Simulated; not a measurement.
The cell of LaHfO is invented: random cell by space group and Wyckoff sites (P3m1, No. 156). Its size is a rough estimate.

```
La Hf O
1.0
     4.31370    0.00000    0.00000
    -2.15685    3.73577    0.00000
     0.00000    0.00000    4.34942
La Hf O
1 1 1
Direct
  0.66667 0.33333 0.70407
  0.33333 0.66667 0.95129
  0.66667 0.33333 0.26348
```

All numbers below come from DFT PBE, scalar-relativistic, plane waves, PAW. Cutoff 420 eV, Gaussian smearing, Γ-centred meshes. Cell and atoms relax first on a coarse mesh, the cell is then made exact in the group found at 0.06 to 0.08 Å, and last on a converged mesh; the steps can't lower the symmetry of their start. No spin polarisation.

A guess keeps its type if space group and coordination stay and the shape of the cell changes little (axis ratios within about 15 %, angles within 6°); the volume may change.

Q: Does this structure survive the relaxation?

A: It doesn't keep its type. The symmetry goes from P3m1 (No. 156) to P-6m2 (No. 187). The volume per atom shrinks by 6.8 %, from 23.4 to 21.8 Å³. The shortest distance goes from 1.92 Å (La–O) to 2.09 Å (Hf–O). Counting neighbours within 15 % of an atom's shortest distance, the start has Hf 6, La 1, O 1 and the end Hf 3, La 2, O 3. In detail, at the end La is surrounded by 2 O at 2.87 Å, 6 Hf at 3.55 Å and 6 La at 3.62 Å; around Hf lie 3 O at 2.09 Å, 6 La at 3.55 Å and 6 Hf at 3.62 Å; O is surrounded by 3 Hf at 2.09 Å and 2 La at 2.87 Å.

```xyz
3
Lattice="3.6229 0.0000 0.0000 -1.8115 3.1376 0.0000 0.0000 0.0000 5.7470" Properties=species:S:1:pos:R:3 pbc="T T T"
La    1.8115    1.0459    2.8735
Hf    0.0000    2.0917    0.0000
O     1.8115    1.0459    0.0000
```

The zero of energy is the elements' standard structures at the same level (O₂ as a molecule); no fitted shifts are applied.

Q: At what energy does it end?

A: −1.60 eV/atom.

The last run used a 12×12×6 mesh (in the run's order of axes) for its 3-atom cell and Gaussian smearing of 0.10 eV. Spin–orbit coupling, which can matter for Hf, is left out. An odd number of electrons in the primitive cell allows no gap without spin; a larger cell or a magnetic state could open one. The cell is a metal run without spin; a magnetic state may lie lower. Symmetry constrained the relaxation, so the result can be a saddle point. Another cell of the same search, in Cmmm, lies 177 meV/atom lower, so this cell isn't the stable form at this level.

Time and hardware: 3 of the runs behind this (PBE cell relaxation; inputs of 3 to 6 atoms) took 27 to 66 s of wall time each, on 1 to 4 threads of Intel Xeon Platinum 8259CL (Skylake/Cascade Lake). Launch command of the longest: `dft run input.yaml --threads 1 --pin off --max-ram 2560MiB --backend cpu --events-out ev --progress --plain --runs-dir out`. The hosts were shared, so the times are rough. The program was a development build.
